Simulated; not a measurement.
**CuO, one cell by several methods**

```xyz
2
Lattice="0.0000 2.1225 2.1225 2.1225 0.0000 2.1225 2.1225 2.1225 0.0000" Properties=species:S:1:pos:R:3 pbc="T T T"
Cu    0.0000    0.0000    0.0000
O     2.1225    2.1225    2.1225
```

Atom numbers follow the list: Cu1, O2.

The cell was built from the rocksalt type and relaxed in the same program, and has space group Fm-3m; it needn't be a known or the stable phase.

Levels of theory: DFT, PBE, PAW with the program's default frozen-core files, scalar-relativistic; DFT, PBE, all-electron LAPW, scalar-relativistic.

For PAW: a Γ-centred 16×16×16 k mesh, Fermi–Dirac smearing of 0.08 eV, cutoff 420 eV, no spin polarisation. LAPW targets a basis error of 0.5 meV/atom. The runs share mesh, smearing and spin set-up. Plane-wave (PAW) pressures include the program's estimate of the Pulay term.

Stress and pressure are positive in compression.

Levels count from the Fermi level.

PAW results:

```tsv
quantity	PAW
pressure (GPa)	0.00
highest filled level at W (eV)	-0.642
lowest empty level at W (eV)	7.850
highest filled level at U (eV)	-0.540
lowest empty level at U (eV)	7.192
highest filled level at X (eV)	-1.459
lowest empty level at X (eV)	5.548
```

What does full-potential LAPW give for the same quantities?


```
                      quantity    LAPW
                pressure (GPa)   -0.06
highest filled level at W (eV)  -0.642
  lowest empty level at W (eV)   7.850
highest filled level at U (eV)  -0.540
  lowest empty level at U (eV)   7.191
highest filled level at X (eV)  -1.457
  lowest empty level at X (eV)   5.545
```

Cost: of two timed runs behind this (inputs of 2 atoms), the shorter took 9.6 s of wall time and the longer 14 s, on one thread of AMD EPYC 9R45 (Zen 5). Launch command: `dft run input.yaml --threads 1 --pin off --max-ram 2048MiB --backend cpu --events-out ev --progress --plain --runs-dir out`. The hosts were shared, so the times are rough. The program was a development build.
